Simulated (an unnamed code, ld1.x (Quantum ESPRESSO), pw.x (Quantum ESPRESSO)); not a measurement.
**Nb: does the TM potential hold in the solid?**

| Quantity | Value |
| --- | --- |
| Element | Nb (Z = 41) |
| Generator | ld1.x (Quantum ESPRESSO) 7.5 |
| Type | norm-conserving Troullier–Martins (Kleinman–Bylander form) |
| Functional | PBE |
| Relativity | scalar-relativistic |
| Frozen core | [Kr] |
| Valence charge | 5 |
| Reference configuration | 4d4 5s0 5p1 |
| Partial waves | 5p (bound): rc 3.92 bohr; 4d (bound): rc 2.24 bohr; 5s (bound, empty): rc 3.04 bohr |
| Local potential | the s channel |
| Core correction | Bessel-smoothed model core inside 1.95 bohr |

Atomic tests: cutoffs needed: 30 Ry and 40 Ry (the cutoffs (Ry, on a coarse ladder) from which the occupation-weighted sum of valence levels, in a spherical-Bessel basis at the reference potential, stays within 10 and 1 mRy of its value at 400 Ry); ghost test: no extra level below or beside the all-electron valence levels (p, d, s, f tested) (spherical-Bessel basis up to 400 Ry, 20 bohr box); largest excitation error: -617 meV (all-electron minus pseudo) for 4d2 5s0 5p0, out of 7 test configurations.

Crystal test: sc Nb in pw.x 7.5, no spin, 12³ k-points, Fermi–Dirac smearing 0.01 Ry, cutoffs 50/200 Ry. The reference is all-electron LAPW (unnamed code) with the same functional, mesh and smearing; V0 and B0 come from Birch–Murnaghan fits to the pressures at five volumes. Errors are pseudo minus all-electron; Δ is the rms difference of the E(V) curves that follow from these fits, minima aligned, over ±6 % about the mean V0. Mesh and smearing are coarse, so the numbers serve the comparison and aren't converged zero-temperature values; the lattice is a test structure that the element need not adopt.

```csv
V (Å³/atom),P all-electron (GPa),P pseudo (GPa)
18.931,9.21,16.45
19.429,5.10,11.74
19.927,1.47,7.55
20.425,-1.75,3.84
20.923,-4.59,0.55
```

All-electron: a0 = 2.721 Å (V0 = 20.15 Å³/atom), B0 = 130.8 GPa.

Pseudopotential: mean pressure error (GPa): +6.14. The pressure does not cross zero within the volumes sampled, so no fit is given. The largest radius (3.92 bohr) exceeds half the bond length (2.56 bohr), so the spheres overlap, which is one possible source of error among others. This is a poor potential for the solid.

Task: At the middle volume, how do free energy and pressure move when the wave cutoff is lowered (ecutrho kept at four times it)?

Result:

```tsv
cutoff (Ry)	shift of F (meV/atom)	shift of P (GPa)
22	+1165.6	-37.87
30	+75.3	-4.51
40	+0.9	-0.01
```

The run at the middle volume (84 k-points, 8 iterations) took about 5.4 s on one core of a shared host (Neoverse-V1, 32 threads, 247 GiB, load 10).
